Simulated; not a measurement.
Unnamed-code input

```yaml
crystal:
  lattice:
    - [-1.5463272233, 1.5463272233, 1.5463272233]
    - [1.5463272233, -1.5463272233, 1.5463272233]
    - [1.5463272233, 1.5463272233, -1.5463272233]
  atoms:
    - { symbol: Os, position: [0.0, 0.0, 0.0] }
hamiltonian:
  xc: hse06
  pseudopotentials:
    kind: paw
    paw:
      Os: "pseudopotentials/Os.paw"
basis:
  ecutwfc: 420
  fft_grid_basis: typed
kpoints:
  mp_grid: { grid: [7, 7, 7], shift: [0, 0, 0] }
magnetization:
  spin_polarized: false
scf:
  occupations: { method: fermi_dirac, width: 0.1 }
```

and its output:

```
Engine: dft, aarch64-unknown-linux-gnu
Pseudopotentials: kind: paw
Pseudopotential: Os, paw, valence charge 16, recommended cutoff 420 eV (normal) 
Functional definition: HSE06
  parameter a = 0.25
  parameter omega = 0.11/bohr
  exchange = pbe_x - a*pbe_x_sr(omega) + a*exact_x_sr(omega)
  correlation = pbe_c
Crystal: 1 atoms, lattice volume = 14.790 Å³
Basis set: ecut = 420 eV, 321 PW (Γ)
Bands: 12, of which v1, the nominal top of the filled ones, is band 8 counted from 1 (7 counted from 0)
Symmetry: 48 space group operations
Space group: Im-3m (ITA 229), of the structure as read, at distance tolerance 2.5e-5 Å
k-points: 20 of 343
Non-local potential: Os, projectors of the file, l = 0: 3, l = 1: 2, l = 2: 2, l = 3: 1
PAW form: soft (Blöchl's): semilocal exchange-correlation on the pseudo side does not see the compensation charge
PAW frozen core: Os, regenerated for the run's functional, and the local potential with it (the file was generated under x = pbe(κ = 0.804, μ = 0.2195149727645171), c = pbe(β = 0.06672455060314922))
PAW one-centre angular grid: Os, 590 points (default); XC on 64 Gauss nodes
Initial density: superposition of atomic densities (neutral atoms: chi_scale 0, normalization atom), corrected by the library's trained network
Initial wavefunctions: pseudopotential atomic-orbital guess
Functional: x = pbe(κ = 0.804, μ = 0.2195149727645171), c = pbe(β = 0.06672455060314922), warm-up for x = pbe(κ = 0.804, μ = 0.2195149727645171) + 0.25 (exact − pbe) at short range (hse, ω = 0.20786987370883472 Å⁻¹), c = pbe(β = 0.06672455060314922); HSE06 as pw.x's `hse` composes it (authors' and Libxc's form: `xc: wpbeh`)
SCF iter   1: F=—  HF=-11383.704315 eV  |F-HF|=—  |Δ(HF+E_count)|=         —  Δρ=1.15e-2  dr2=1.35e-2  ethr=1.77e-3  ⟨swp⟩=6.1  Hψ=946  notcnv=0
iter 2 solved again at ethr=2.37e-6 eV; its pass at ethr=8.45e-5 eV (dr2=3.79e-4 eV) is discarded
SCF iter   2: F=—  HF=-11383.699897 eV  |F-HF|=—  |Δ(HF+E_count)|=   4.42e-3  Δρ=3.39e-3  dr2=3.79e-4  ethr=2.37e-6  ⟨swp⟩=2.0  Hψ=943  notcnv=0
SCF iter   3: F=—  HF=-11383.700055 eV  |F-HF|=—  |Δ(HF+E_count)|=   1.58e-4  Δρ=1.52e-3  dr2=7.44e-5  ethr=2.37e-6  ⟨swp⟩=2.0  Hψ=416  notcnv=0
SCF iter   4: F=—  HF=-11383.700108 eV  |F-HF|=—  |Δ(HF+E_count)|=   5.28e-5  Δρ=5.90e-5  dr2=9.67e-8  ethr=4.65e-7  ⟨swp⟩=2.0  Hψ=832  notcnv=0
SCF iter   5: F=—  HF=-11383.700108 eV  |F-HF|=—  |Δ(HF+E_count)|=   1.77e-7  Δρ=5.77e-6  dr2=2.18e-9  ethr=6.04e-10  ⟨swp⟩=3.0  Hψ=512  notcnv=0
SCF iter   6: F=-11383.700108 eV  HF=-11383.700108 eV  |F-HF|=3.64e-12  |Δ(HF+E_count)|=  1.82e-10  Δρ=4.30e-7  dr2=9.01e-12  ethr=1.36e-11  ⟨swp⟩=3.0  Hψ=507  notcnv=0
SCF 1 converged in 6 iterations: F = -11383.700108 eV  dr2 = 9.01e-12
Initial density: handed on by an earlier stage of this run
Initial wavefunctions: those handed on with the density
Functional: x = pbe(κ = 0.804, μ = 0.2195149727645171) + 0.25 (exact − pbe) at short range (hse, ω = 0.20786987370883472 Å⁻¹), c = pbe(β = 0.06672455060314922); HSE06 as pw.x's `hse` composes it (authors' and Libxc's form: `xc: wpbeh`)
Exchange kernel: α = 0.2500, screened, ω = 0.2079 Å⁻¹, Wigner–Seitz truncation, v(0) = 1042.6190 eV·Å³, q-mesh 7×7×7, nearest image of the exchange supercell L = 18.75 Å, pair-density grid 12×12×12, without the augmentation charges, whose exchange is taken in its separable form by FFT convolution over the k-point mesh (sized by the pseudopotential files, 15×15×15 at the most), smooth part of the exact exchange by density-matrix convolution
Frozen-core exchange: fock
iter 1 solved again at ethr=4.99e-5 eV; its pass at ethr=1.00e-1 eV (dr2=7.98e-3 eV) is discarded
SCF iter   1: F=—  HF=-11384.895050 eV  |F-HF|=—  |Δ(HF+E_count)|=         —  Δρ=1.00e-2  dr2=8.89e-3  ethr=4.99e-5  ⟨swp⟩=3.1  Hψ=963  notcnv=0
SCF iter   2: F=—  HF=-11384.891622 eV  |F-HF|=—  |Δ(HF+E_count)|=   3.43e-3  Δρ=3.60e-3  dr2=1.50e-3  ethr=4.99e-5  ⟨swp⟩=3.0  Hψ=476  notcnv=0
SCF iter   3: F=—  HF=-11384.896702 eV  |F-HF|=—  |Δ(HF+E_count)|=   5.08e-3  Δρ=3.11e-3  dr2=4.32e-4  ethr=2.40e-6  ⟨swp⟩=3.1  Hψ=529  notcnv=0
SCF iter   4: F=—  HF=-11384.896587 eV  |F-HF|=—  |Δ(HF+E_count)|=   1.15e-4  Δρ=1.03e-3  dr2=7.56e-5  ethr=2.05e-6  ⟨swp⟩=2.0  Hψ=408  notcnv=0
SCF iter   5: F=-11384.896791 eV  HF=-11384.896793 eV  |F-HF|=2.06e-6  |Δ(HF+E_count)|=   2.06e-4  Δρ=3.82e-4  dr2=6.40e-6  ethr=1.98e-7  ⟨swp⟩=3.0  Hψ=485  notcnv=0
SCF 2 stopped early in 5 iterations: F = -11384.896791 eV  dr2 = 6.40e-6
hybrid outer 1: dexx = +6.618e-3 eV, tail = 2.53e-5 eV
Exchange kernel: α = 0.2500, screened, ω = 0.2079 Å⁻¹, Wigner–Seitz truncation, v(0) = 1042.6190 eV·Å³, q-mesh 7×7×7, nearest image of the exchange supercell L = 18.75 Å, pair-density grid 12×12×12, without the augmentation charges, whose exchange is taken in its separable form by FFT convolution over the k-point mesh (sized by the pseudopotential files, 15×15×15 at the most), smooth part of the exact exchange by density-matrix convolution
Frozen-core exchange: fock
SCF iter   1: F=—  HF=-11384.896819 eV  |F-HF|=—  |Δ(HF+E_count)|=         —  Δρ=1.18e-4  dr2=3.77e-7  ethr=7.91e-7  ⟨swp⟩=3.5  Hψ=574  notcnv=0
iter 2 solved again at ethr=7.50e-11 eV; its pass at ethr=2.09e-9 eV (dr2=1.20e-8 eV) is discarded
SCF iter   2: F=-11384.896819 eV  HF=-11384.896819 eV  |F-HF|=1.12e-9  |Δ(HF+E_count)|=   1.03e-7  Δρ=2.46e-5  dr2=5.31e-8  ethr=7.50e-11  ⟨swp⟩=2.0  Hψ=909  notcnv=0  defer=1
SCF 3 converged in 2 iterations: F = -11384.896819 eV  dr2 = 5.31e-8
hybrid outer 2: dexx = +3.082e-7 eV, tail = 1.16e-7 eV, Δε = 2.60e-3 eV (about 2.37e-4 eV left of the loop's levels)
hybrid SCF converged: 2 outer / 7 inner (+6 warm-up), last move |dexx| = 3.08e-7 eV, tail = 1.16e-7 eV
Stability not checked: this state was not tested for a lower state beside it, because the functional holds exact exchange (a hybrid, or Hartree-Fock), whose exchange loop this test does not read (fock_operator; see scf.lower_state_search)
Free energy (F): -11384.896820 eV
Frozen-core exchange: fock
Harris-Foulkes:  -11384.896820 eV  (|F-HF|=1.12e-9)
Internal energy: -11384.868976 eV  (E = F + TS)
E sigma→0 (E₀):  -11384.882898 eV
Entropy (-TS):   -0.027844 eV (-27.844 meV/atom)
Fermi energy:    24.276455 eV
--- Per-component energies (eV) ---
  E_band       = -121.658114
  E_kinetic    = 560.457547
  E_local      = -835.001626  (includes V_loc(G=0)·N_el)
  E_nonlocal   = -0.938740
  E_hartree    = 340.078540
  E_xc         = -211.762341
  E_vxc        = -224.100284  (∫ρ·V_xc dr)
  E_exx        = -50.710022  (= α·E_x^exact, valence–valence)
  E_paw        = -9015.706489  (= ΣΔE_a)
  E_vpaw       = -200.812354  (= ΣTr[D̂ρ^β])
  E_aug_tail   = -0.000071  (compensation charges beyond the density's cutoff)
  E_ewald      = -2168.903790
  E_core_change = -2.381984  (= ΣΔE_core)
  E_smearing   = -0.027844  (= −TS)
  E_closure    = -0.000000  (closes the sum)
  Σ components = -11384.896820   (vs F -11384.896820, Δ=0.00e0)
--- Band table (eV; the first three rows and the last of 20) ---
  k-point 0: bands = ["-66.6235", "-24.0997", "-24.0997", "-24.0997", "12.4367", "20.3469", "20.3469", "20.3469", "24.4843", "24.4843", "40.5912"]
  k-point 1: bands = ["-66.6037", "-24.3164", "-24.1692", "-24.1051", "13.4563", "19.8643", "20.2778", "21.3550", "23.8634", "24.5730", "41.0900"]
  k-point 2: bands = ["-66.5589", "-24.7868", "-24.3235", "-24.1163", "15.4465", "18.9159", "20.4521", "23.7556", "24.1142", "24.9037", "39.7308"]
  k-point 19: bands = ["-66.4485", "-24.8766", "-24.8378", "-24.8378", "16.5934", "16.7241", "25.6461", "25.6461", "26.5324", "30.9514", "34.5178"]
  guard bands above this table: 1 of the run's 12 bands, where the rule asks 2: the bands that hold charge and the lowest empty level above them stay in the table. The solve was not asked for them (output.publish_guard_bands: true or output.eigenvalues: true publishes all)
```

Launched by

```sh
dft run input.yaml --threads 4 --pin off --max-ram 8192MiB --backend cpu --events-out ev --progress --plain --runs-dir out
```

On 4 threads of Arm Neoverse V1 (shared host) this took about 3.2 s of wall time and 8.2 s of CPU time, with 0.62 GiB at the peak.
